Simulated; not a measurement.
**An added Li started as a split pair with an As atom in zincblende GaAs, 65 atoms, charge 0**

All numbers come from an electronic-structure code (PAW, plane waves, no spin–orbit coupling) at the single k point (¼, ¼, ¼) without its symmetry partners. The atoms were relaxed with PBEsol in a fixed cell; other functionals are single points on those atoms unless said otherwise. The valence top and gap of the host come from its small cell on a dense mesh, with the band extrema sought between the mesh points, lined up by the mean potential, PBEsol gap 0.42 eV, r²SCAN gap 0.99 eV.

Relaxed structure:

```
Ga As Li
1.0
    11.32000    0.00000    0.00000
     0.00000   11.32000    0.00000
     0.00000    0.00000   11.32000
Ga As Li
32 32 1
Direct
  0.99870 0.99853 0.99836
  0.00160 0.00139 0.49447
  0.00174 0.49452 0.00151
  0.99837 0.49768 0.49767
  0.49471 0.00159 0.00154
  0.49785 0.99818 0.49767
  0.49781 0.49763 0.99836
  0.49440 0.49419 0.49422
  0.24809 0.24790 0.99846
  0.24798 0.24782 0.49770
  0.24833 0.74779 0.99796
  0.24818 0.74790 0.49801
  0.74796 0.24816 0.99798
  0.74808 0.24797 0.49804
  0.74819 0.74802 0.00248
  0.74777 0.74761 0.49413
  0.24837 0.99832 0.24806
  0.24814 0.99795 0.74811
  0.24792 0.49747 0.24783
  0.24821 0.49804 0.74796
  0.74831 0.99786 0.24813
  0.74817 0.00221 0.74810
  0.74808 0.49793 0.24807
  0.74806 0.49411 0.74759
  0.99847 0.24817 0.24807
  0.99812 0.24795 0.74810
  0.99806 0.74809 0.24813
  0.00244 0.74803 0.74806
  0.49764 0.24777 0.24782
  0.49822 0.24803 0.74796
  0.49809 0.74792 0.24809
  0.49430 0.74787 0.74758
  0.12359 0.12341 0.12371
  0.12398 0.12383 0.62399
  0.12399 0.62412 0.12401
  0.12409 0.62252 0.62248
  0.62433 0.12382 0.12404
  0.62271 0.12388 0.62250
  0.62262 0.62247 0.12407
  0.62058 0.62039 0.62053
  0.37331 0.37316 0.12338
  0.37281 0.37261 0.62392
  0.37302 0.87279 0.12384
  0.37270 0.87408 0.62265
  0.87297 0.37283 0.12385
  0.87427 0.37253 0.62263
  0.87448 0.87427 0.12392
  0.87576 0.87560 0.62079
  0.37342 0.12334 0.37339
  0.37292 0.12395 0.87285
  0.37264 0.62371 0.37256
  0.37313 0.62260 0.87383
  0.87305 0.12396 0.37281
  0.87415 0.12406 0.87427
  0.87413 0.62261 0.37268
  0.87585 0.62077 0.87583
  0.12351 0.37322 0.37339
  0.12414 0.37274 0.87285
  0.12418 0.87286 0.37278
  0.12425 0.87399 0.87427
  0.62391 0.37245 0.37255
  0.62278 0.37295 0.87383
  0.62280 0.87397 0.37268
  0.62090 0.87567 0.87586
  0.74988 0.74973 0.75012
```

Chemical potentials μ are those of reference phases of the elements at zero temperature by the same functional (the usual solids, diamond for C, grey Sn, and the molecules H2, N2, O2, F2, Cl2, Br2 and S8).

```csv
functional,E(defect) − E(host) − Σ nμ + q·E_VBM (eV),monopole (eV),alignment (eV),formation energy at E_F = VBM (eV),moment (μB),"wall time, shared host"
PBEsol,0.15,0.00,0.00,0.15,0.7,14 s on NVIDIA GB200 (relaxation)
```

(1) Estimate the formation energy and moment that r²SCAN gives on these atoms.

r²SCAN one-electron levels near the gap (the ten most localised at most), from the host's valence top:

```
level (eV)  spin  filling  atoms sharing it  element of the atom with most weight
     -0.28  down     1.00              53.3                                spread
     -0.28  down     1.00              53.3                                spread
     -0.28    up     1.00              53.4                                spread
     -0.28    up     1.00              53.4                                spread
```

All elements are taken at their own reference at once; growth conditions shift these energies, within the limits that competing phases set.

One k point and a cell of this size can leave errors of several tenths of an eV in such numbers.

Results:

(1) 0.48 eV at E_F = VBM, moment 1.0 μB.
